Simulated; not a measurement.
Here is an unrelaxed guess for InBiO.

Space group I4/mmm (No. 139). a = 5.853 Å, b = 5.853 Å, c = 7.480 Å, α = 90.00°, β = 90.00°, γ = 90.00°
```csv
atom,site,symmetry,x,y,z
In,4e,4mm,0.0000,0.0000,0.7924
Bi,4c,mmm.,0.0000,0.5000,0.0000
O,4d,-4m2,0.0000,0.5000,0.2500
```

These are results of DFT PBE, scalar-relativistic, plane waves, PAW, not measurements. Plane waves to 420 eV, a k mesh through Γ of 4×4×4 on the computed 6-atom cell and Gaussian smearing (0.10 eV); no spin polarisation.

Energies over the elements count from the elements' standard structures at the same level (O₂ as a molecule), with no fitted energy shifts.

Question: What does a single point on this coarse mesh give?

Answer: The pressure is 33.4 GPa (the mean over three directions, positive in compression), the largest force is 0.46 eV/Å, and the energy is +0.82 eV/atom against the elements. The shortest distance is 1.87 Å.

Question: Is it a good guess?

Answer: A poor one: relaxing gains about 1.2 eV/atom (the start's value is from the coarse mesh, so the gain is rough) in 24 ionic steps and ends at −0.43 eV/atom on the finer mesh. The symmetry goes from I4/mmm (No. 139) to P4/mmm (No. 123), and the primitive cell from 6 to 3 atoms. The volume per atom stays near 21.3 Å³. The shortest distance goes from 1.87 Å (Bi–O) to 2.50 Å (In–O). Conventional cell: a = 3.532 Å, c = 5.124 Å. Around In lie 4 O at 2.50 Å, 4 In at 3.53 Å and 8 Bi at 3.58 Å; around Bi lie 2 O at 2.56 Å, 4 Bi at 3.53 Å and 8 In at 3.58 Å; O has 4 In at 2.50 Å and 2 Bi at 2.56 Å.

The last run used a 14×14×10 mesh (in the run's order of axes) for its 3-atom cell and Gaussian smearing of 0.10 eV. Spin–orbit coupling, which can matter for Bi, is left out. The relaxation can't lower the symmetry of the start, and the grade says only how near the guess is to its own end. A structure relaxed within its symmetry needn't be a true minimum. Another cell of InBiO relaxed alike, in P4/nmm, lies 0.32 eV/atom lower, so this cell isn't the stable form at this level.

Wall time of the runs, where recorded: PBE single point (6 atoms), 4.7 s; PBE cell relaxation (4 runs, 3 to 6 atoms), 13 to 75 s each. They ran on one thread of Arm Neoverse V1. Launch command: `dft run input.yaml --threads 1 --pin off --max-ram 2560MiB --backend cpu --events-out ev --progress --plain --runs-dir out`. Each time covers all that its run computed. The hosts were shared with other jobs. The program was a development build.
